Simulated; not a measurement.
**Ranking the SCF solutions of MnAl$_{3}$O$_{6}$**

MnAl$_{3}$O$_{6}$ is taken as a small unrelaxed cell with one substitutional d or f atom, 10 atoms in the cell. One Al of COD entry 8103514 is replaced by Mn, with no charge compensation. Forces or pressure are large, so the cell is far from its computed equilibrium.

```
O Al Mn
1.0
     2.32450    1.34205    4.22900
    -2.32450    1.34205    4.22900
     0.00000   -2.68410    4.22900
O Al Mn
6 3 1
Direct
  0.55520 0.94480 0.25000
  0.25000 0.55520 0.94480
  0.94480 0.25000 0.55520
  0.44480 0.05520 0.75000
  0.75000 0.44480 0.05520
  0.05520 0.75000 0.44480
  0.35230 0.35230 0.35230
  0.14770 0.14770 0.14770
  0.64770 0.64770 0.64770
  0.85230 0.85230 0.85230
```

Site labels below count the atoms in this order, from 1.

These are results of an electronic-structure code, DFT, r2SCAN, PAW, plane waves, scalar-relativistic, not measurements.

```yaml
Plane-wave_cutoff: 500 eV
k-point_mesh: 2×2×2 (Γ-centred)
Occupations: Fermi–Dirac smearing, 0.02 eV
```

The total moment includes the space between the atomic spheres.

A semilocal functional without U tends to delocalise d and f electrons, and can give a metal where the real compound is an insulator. Gaps of semilocal functionals run low against measured ones. With one magnetic atom in the cell its copies can only be parallel; orders in a larger cell may lie lower.

The mesh is coarse, so energy differences (and at times their sign) aren't converged.

The order of the states may change once the cell relaxes. Only collinear orders within this cell were tried; the true ground state may need a larger cell.

Problem. All of these are converged solutions of the same Hamiltonian in the same cell. Rank them by free energy, lowest first.
A. spin-polarised, site moments Mn10 1.57 μB, total 2.00 μB per cell, a gap of 0.66 eV on the k-mesh; pressure 29.7 GPa
B. spin-polarised, site moments Mn10 3.11 μB, total 4.00 μB per cell, no gap on the k-mesh; pressure 38.8 GPa
C. non-magnetic (no spin polarisation), no gap on the k-mesh; pressure 27.8 GPa
D. spin-polarised, site moments Mn10 1.57 μB, total 2.00 μB per cell, no gap on the k-mesh; pressure 29.2 GPa

Solution. A (0.0 meV/atom), D (13.4 meV/atom), B (29.1 meV/atom), C (144 meV/atom).

Time and hardware: 4 timed runs behind this (inputs of 10 atoms) took 4.5 s to 2 min of wall time each, on 4 threads of Intel Xeon Platinum 8259CL (Skylake/Cascade Lake). Launch command: `dft run input.yaml --threads 4 --pin off --max-ram 9216MiB --backend cpu --events-out ev --progress --plain --runs-dir out`. The hosts were shared, so the times are rough. The program was a development build.
